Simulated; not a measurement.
input.yaml

```yaml
crystal:
  lattice:
    - [-1.6641465349, 1.3682943063, 1.220015632]
    - [1.3682943063, -1.6641465349, 1.220015632]
    - [3.0893729929, 3.0893729929, -1.7618695305]
  atoms:
    - { symbol: Co, position: [0.9584519035, 0.0415480965, 1.0], spin: 1.713 }
    - { symbol: Co, position: [0.7915480965, 0.2084519035, 0.5], spin: 1.713 }
hamiltonian:
  xc: revpbe
  pseudopotentials:
    kind: paw
    paw:
      Co: "pseudopotentials/Co.paw"
basis:
  ecutwfc: 420
  fft_grid_basis: typed
kpoints:
  mp_grid: { grid: [18, 18, 9], shift: [0, 0, 0] }
magnetization:
  spin_polarized: true
scf:
  occupations: { method: fermi_dirac, width: 0.05 }
  lower_state_search: "off"
output:
  stress: true
```

and its output:

```
Engine: dft, x86_64-unknown-linux-gnu
Pseudopotentials: kind: paw
Pseudopotential: Co, paw, valence charge 17, recommended cutoff 420 eV (normal) 
Functional definition: revPBE
  parameter kappa = 1.245
  parameter beta = 0.06672455060314922
  exchange = pbe_x(kappa = kappa, mu = beta*pi^2/3)
  correlation = pbe_c(beta = beta)
Crystal: 2 atoms, lattice volume = 21.278 Å³
Basis set: ecut = 420 eV, 391 PW (Γ)
Bands: 23, of which v1, the nominal top of the filled ones, is band 17 counted from 1 (16 counted from 0)
Symmetry: 4 space group operations
Space group: C2/c (ITA 15), of the structure as read, at distance tolerance 2.8e-5 Å
Magnetic group: BNS 15.85 (UNI 92), of the structure as read, at distance tolerance 2.8e-5 Å
k-points: 775 of 2916
Non-local potential: Co, projectors of the file, l = 0: 3, l = 1: 2, l = 2: 3, l = 3: 1
PAW form: soft (Blöchl's): semilocal exchange-correlation on the pseudo side does not see the compensation charge
PAW frozen core: Co, regenerated for the run's functional, and the local potential with it (the file was generated under x = pbe(κ = 0.804, μ = 0.2195149727645171), c = pbe(β = 0.06672455060314922))
PAW one-centre angular grid: Co, 590 points (default); XC on 64 Gauss nodes
Initial density: superposition of atomic densities (chi_scale 0.1, normalization cell)
Starting moments: Σ|m| = 3.426 μB on 2 of 2 sites
Initial wavefunctions: pseudopotential atomic-orbital guess
Functional: x = revpbe(κ = 1.245, μ = 0.2195149727645171), c = pbe(β = 0.06672455060314922)
iter 1 solved again at ethr=6.80e-4 eV; its pass at ethr=3.10e-3 eV (dr2=2.31e-1 eV) is discarded
SCF iter   1: F=—  HF=-10259.122548 eV  |F-HF|=—  |Δ(HF+E_count)|=         —  Δρ=5.34e-2 (↑1.57e-2 ↓5.34e-2)  dr2=2.31e-1  dr2_m=2.02e-1  M=3.154 μB ∫|m|=3.225 μB  β_m=1.00  ethr=6.80e-4  ⟨swp⟩=1.0  Hψ=181864  notcnv=0
SCF iter   2: F=—  HF=-10259.143894 eV  |F-HF|=—  |Δ(HF+E_count)|=   2.13e-2  Δρ=1.95e-2 (↑4.40e-3 ↓1.95e-2)  dr2=4.22e-2  dr2_m=2.28e-2  M=3.135 μB ∫|m|=3.366 μB  β_m=1.00  ethr=6.80e-4  ⟨swp⟩=2.1  Hψ=55910  notcnv=0
SCF iter   3: F=—  HF=-10259.158774 eV  |F-HF|=—  |Δ(HF+E_count)|=   1.49e-2  Δρ=5.60e-3 (↑3.99e-3 ↓5.60e-3)  dr2=3.71e-3  dr2_m=3.30e-3  M=3.142 μB ∫|m|=3.426 μB  β_m=1.00  ethr=1.24e-4  ⟨swp⟩=2.4  Hψ=57008  notcnv=0  defer=28
SCF iter   4: F=—  HF=-10259.195791 eV  |F-HF|=—  |Δ(HF+E_count)|=   3.70e-2  Δρ=3.37e-3 (↑3.37e-3 ↓6.32e-4)  dr2=1.00e-3  dr2_m=6.33e-4  M=3.150 μB ∫|m|=3.455 μB  β_m=1.00  ethr=1.09e-5  ⟨swp⟩=2.0  Hψ=71186  notcnv=0  defer=38
SCF iter   5: F=—  HF=-10259.222087 eV  |F-HF|=—  |Δ(HF+E_count)|=   2.63e-2  Δρ=2.62e-3 (↑2.62e-3 ↓4.01e-4)  dr2=6.68e-4  dr2_m=3.82e-4  M=3.158 μB ∫|m|=3.475 μB  β_m=1.00  ethr=2.95e-6  ⟨swp⟩=2.1  Hψ=53110  notcnv=0  defer=38
SCF iter   6: F=—  HF=-10259.236563 eV  |F-HF|=—  |Δ(HF+E_count)|=   1.45e-2  Δρ=1.83e-3 (↑1.83e-3 ↓3.44e-4)  dr2=2.92e-4  dr2_m=2.14e-4  M=3.164 μB ∫|m|=3.489 μB  β_m=0.30  ethr=1.96e-6  ⟨swp⟩=2.0  Hψ=50543  notcnv=0  defer=38
Mixer restart at iter 6: flushing history
spin-set hold released at iteration 6 (site moments contracting): the magnetisation degrees of freedom join the quasi-Newton model from the next iteration; the mixer history was flushed
SCF iter   7: F=—  HF=-10259.245459 eV  |F-HF|=—  |Δ(HF+E_count)|=   8.90e-3  Δρ=1.67e-3 (↑1.67e-3 ↓1.06e-3)  dr2=4.67e-5  dr2_m=3.59e-4  M=3.169 μB ∫|m|=3.499 μB  β_m=0.65  ethr=8.60e-7  ⟨swp⟩=2.0  Hψ=51757  notcnv=0  defer=38
SCF iter   8: F=—  HF=-10259.255126 eV  |F-HF|=—  |Δ(HF+E_count)|=   9.67e-3  Δρ=2.76e-3 (↑2.76e-3 ↓6.24e-4)  dr2=1.23e-3  dr2_m=2.38e-4  M=3.182 μB ∫|m|=3.528 μB  β_m=0.61  ethr=1.37e-7  ⟨swp⟩=3.1  Hψ=72033  notcnv=0  defer=38
SCF iter   9: F=—  HF=-10259.254951 eV  |F-HF|=—  |Δ(HF+E_count)|=   1.75e-4  Δρ=1.83e-3 (↑2.33e-4 ↓1.83e-3)  dr2=4.44e-4  dr2_m=1.42e-4  M=3.184 μB ∫|m|=3.532 μB  β_m=0.62  ethr=1.37e-7  ⟨swp⟩=2.9  Hψ=73122  notcnv=0  defer=38
SCF iter  10: F=—  HF=-10259.254914 eV  |F-HF|=—  |Δ(HF+E_count)|=   3.68e-5  Δρ=8.04e-4 (↑8.47e-5 ↓8.04e-4)  dr2=8.05e-5  dr2_m=2.93e-5  M=3.184 μB ∫|m|=3.534 μB  β_m=0.81  ethr=1.37e-7  ⟨swp⟩=2.1  Hψ=58312  notcnv=0  defer=38
SCF iter  11: F=—  HF=-10259.254907 eV  |F-HF|=—  |Δ(HF+E_count)|=   7.02e-6  Δρ=1.71e-4 (↑2.19e-5 ↓1.71e-4)  dr2=3.82e-6  dr2_m=1.25e-6  M=3.185 μB ∫|m|=3.535 μB  β_m=0.72  ethr=1.37e-7  ⟨swp⟩=2.0  Hψ=48498  notcnv=0  defer=38
iter 12 met the thresholds in force, and the SCF goes on: an eigenvalue changes by 0.76 meV, over its tolerance of 0.50 meV (output.eigenvalues, Limitations)
SCF iter  12: F=-10259.254906 eV  HF=-10259.254906 eV  |F-HF|=2.61e-8  |Δ(HF+E_count)|=   3.16e-7  Δρ=1.72e-5 (↑2.47e-6 ↓1.72e-5)  dr2=3.33e-8  dr2_m=1.75e-8  M=3.185 μB ∫|m|=3.536 μB  β_m=0.70  ethr=2.94e-10  ⟨swp⟩=3.1  Hψ=136780  notcnv=0
SCF iter  13: F=-10259.254906 eV  HF=-10259.254906 eV  |F-HF|=3.27e-11  |Δ(HF+E_count)|=   1.69e-9  Δρ=9.99e-7 (↑8.75e-7 ↓9.99e-7)  dr2=1.35e-10  dr2_m=1.05e-10  M=3.185 μB ∫|m|=3.536 μB  ethr=9.81e-11  ⟨swp⟩=2.0  Hψ=102918  notcnv=0
SCF 1 converged in 13 iterations: F = -10259.254906 eV  dr2 = 1.35e-10
SCF converged after 13 iterations
an eigenvalue changed by more than its tolerance at an iteration that met the thresholds in force, so the SCF went on 1 time: the last check found none over its tolerance
Magnetization: 3.1847 μB (18.5924 up, 15.4076 down)
Absolute magnetization: 3.5375 μB (∫|ρ↑−ρ↓|, with the PAW one-centre terms)
Spin contamination: 0.0594 ħ² per cell (⟨S²⟩ above its minimum at these occupations)
Per-site moments (μB) at R_I (Å): [(1.6730654772747566, 1.0152392446548477), (1.6730654772747566, 1.0152392446548477)]
Free energy (F): -10259.254906 eV
Harris-Foulkes:  -10259.254906 eV  (|F-HF|=3.27e-11)
Internal energy: -10259.241898 eV  (E = F + TS)
E sigma→0 (E₀):  -10259.248402 eV
Entropy (-TS):   -0.013008 eV (-6.504 meV/atom)
Fermi energy:    19.246919 eV
--- Per-component energies (eV) ---
  E_band       = -471.503860
  E_kinetic    = 908.396769
  E_local      = -5608.416231  (includes V_loc(G=0)·N_el)
  E_nonlocal   = 907.137791
  E_hartree    = 2354.536974
  E_xc         = -318.759710
  E_vxc        = -410.934762  (∫ρ·V_xc dr)
  E_paw        = -3037.412657  (= ΣΔE_a)
  E_vpaw       = -976.762533  (= ΣTr[D̂ρ^β])
  E_aug_tail   = 0.000180  (compensation charges beyond the density's cutoff)
  E_ewald      = -5464.659106
  E_core_change = -0.065908  (= ΣΔE_core)
  E_smearing   = -0.013008  (= −TS)
  E_closure    = 0.000000  (closes the sum)
  Σ components = -10259.254906   (vs F -10259.254906, Δ=0.00e0)
--- Stress (GPa, compression-positive) ---
        8.718674      -0.023661      -0.019802
       -0.023661       8.718674      -0.019802
       -0.019802      -0.019802       8.735511
  P = ⅓ Tr σ = 8.7243 GPa (87.243 kbar)
```

The revPBE equation of state behind this (2 atoms in its input) took 26 s on 2 threads (processor not recorded). The program was a development build.
